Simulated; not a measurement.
This run works on a proposed trial structure, not on a known crystal.

Input and command of a plane-wave DFT calculation:

```yaml
crystal:
  lattice:
    - [2.4556126931, -0.0013614559, 0.0399994658]
    - [1.2237186262, 6.9225018803, 0.5370752409]
    - [0.3600278523, 0.6589972042, 7.2404000888]
  atoms:
    - { symbol: B, position: [0.5279595169, 0.8493383638, 0.9927003529] }
    - { symbol: B, position: [0.5720364793, 0.950706883, 0.5076816398] }
    - { symbol: B, position: [0.8823200185, 0.1611159875, 0.9399701115] }
    - { symbol: B, position: [0.9151940809, 0.2450052032, 0.5573329687] }
    - { symbol: B, position: [0.1863240157, 0.5463930105, 0.9570355275] }
    - { symbol: B, position: [0.222369818, 0.6352175219, 0.5452096685] }
    - { symbol: B, position: [0.3079011087, 0.3344903759, 0.8768701246] }
    - { symbol: B, position: [0.3273965812, 0.3952482445, 0.6221446003] }
    - { symbol: "N", position: [0.631060672, 0.6469527678, 0.9825268145] }
    - { symbol: "N", position: [0.6727757914, 0.7446470451, 0.5187873488] }
    - { symbol: "N", position: [0.9744112895, 0.9577771309, 0.9891163506] }
    - { symbol: "N", position: [0.0180506283, 0.0575074656, 0.5106244923] }
basis:
  ecutwfc: 420
kpoints:
  mp_grid: { grid: [12, 6, 4] }
hamiltonian:
  xc: pbe
scf:
  occupations: { method: gaussian, width: 0.1 }
output:
  forces: true
  stress: true
  eigenvalues: true
relax:
  adjacent_minimum: "off"
  f_tol: 0.01
  max_steps: 30
  cell: { stress_tol: 0.1, fix: [volume] }
```

```bash
dft run input.yaml --threads 1 --pin off --max-ram 2560MiB --backend cpu --events-out ev --progress --plain --runs-dir out
```

Processor: AMD EPYC 9R45 96-Core Processor (Zen 5), 1 thread, on a host shared with other jobs.

Q: How long does it run, and how much memory does it take?

A: About 5.2 min, peak memory 0.79 GiB. It solves 34 bands at 148 k points (after reduction by symmetry) with about 2371 plane waves, in 111 SCF iterations over 16 ionic steps.
